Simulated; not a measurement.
Computed with DFT PBE, scalar-relativistic, plane waves, PAW. Settings: cutoff 420 eV, Γ-centred meshes spaced at most about 0.3 Å⁻¹, and about 0.25 Å⁻¹ or finer for metals (2π included), Gaussian smearing. No spin polarisation.

Temperature and zero-point effects are left out.

Two forms of TaAl₃N₄ were relaxed alike.

A.

```
Ta Al N
1.0
     2.95976    0.00000    0.00000
     0.00000    2.95976    0.00000
     0.00000    0.00000    8.48946
Ta Al N
1 3 4
Direct
  0.50000 0.50000 0.50000
  0.00000 0.00000 0.23719
  0.00000 0.00000 0.76282
  0.50000 0.50000 0.00000
  0.00000 0.00000 0.00000
  0.50000 0.50000 0.23435
  0.00000 0.00000 0.50000
  0.50000 0.50000 0.76565
```

B.

```
Ta Al N
1.0
     4.21817    0.00000    0.00000
     0.00000    4.21817    0.00000
     0.00000    0.00000    4.21817
Ta Al N
1 3 4
Direct
  0.50000 0.50000 0.50000
  0.00000 0.50000 0.00000
  0.00000 0.00000 0.50000
  0.50000 0.00000 0.00000
  0.50000 0.00000 0.50000
  0.00000 0.00000 0.00000
  0.50000 0.50000 0.00000
  0.00000 0.50000 0.50000
```

Question: Which arrangement of the elements on these sites is preferred, and by what margin?

Answer: A is lower, by 105 meV/atom. The two share one framework of sites and differ in which element sits where. A has Ta and Al ordered on rock salt sites, space group P4/mmm (No. 123), 9.3 Å³/atom and no gap on its mesh; B has Ta and Al ordered on rock salt sites, space group Pm-3m (No. 221), 9.4 Å³/atom and no gap. Counting N atoms around Al and Ta (those within 1.25 times the shortest such distance or 1.15 times the sum of covalent radii), A and B both have Ta 6, Al 6. Both come from invented guesses. Shaken at random and relaxed again, B came back. The lowest form computed isn't among them: it has space group P-3m1 (No. 164), 9.2 Å³/atom and lies 35 meV/atom below the best shown.

These runs have no spin–orbit coupling, which can matter for Ta. Cells without such a test can be saddle points.
